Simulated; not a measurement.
# KMnSb: reading a single point

```xyz
6
Lattice="4.6583 0.0185 -0.0275 0.0185 4.7169 0.0048 -0.0483 0.0084 8.2485" Properties=species:S:1:pos:R:3 pbc="T T T"
K     4.5522    2.1826    5.4351
K     2.4504    0.2909    2.8943
Sb    0.1950    2.4021    1.6936
Sb    2.2338    0.0811    6.3110
Mn    4.5194    4.6175    0.0793
Mn    2.4643    2.2729   -0.0099
```

The numbers come from plane-wave PAW DFT: revPBE, no spin polarisation, 420 eV, 4×4×3 (shifted by 0, 0.5, 0 steps) k points, fermi-dirac occupations (width 0.1 eV). Nothing was relaxed.

Question: Which element gives electrons and which takes them?

Answer: Bader charges in e: K +0.72, Mn +0.24, Sb -0.97. In the mean K gives up most and Sb takes most.

Question: What is the formation energy?

Answer: 0.56 eV an atom against the elements' usual phases (free molecules for gases, crystals otherwise, with no correction for O₂ or N₂), so at this geometry it isn't bound against them. Relaxing would lower it.

Question: Metal or insulator?

Answer: It is a metal, with about 11 states/eV a cell as the mean within 0.25 eV of the Fermi level, mostly Mn d (93 %).

Question: Which atom feels the largest force, and which way?

Answer: The largest is on Sb4: 3.18 eV/Å, components (0.09, -0.65, 3.11). It makes 61° with the line to a nearest neighbour, Mn6 at 2.93 Å.

Origin: a strained cell with displaced atoms, so it need not be a known compound. Caveats: no spin polarisation, so a magnetic state may lie lower; the k mesh is coarse if the cell is a metal; atoms or cell far from equilibrium; forces of this functional can be a tenth off on these datasets.

Timing: the run behind this (6 atoms in its input) took 44 s (wall time) on 2 threads (processor not recorded). The program was a development build.
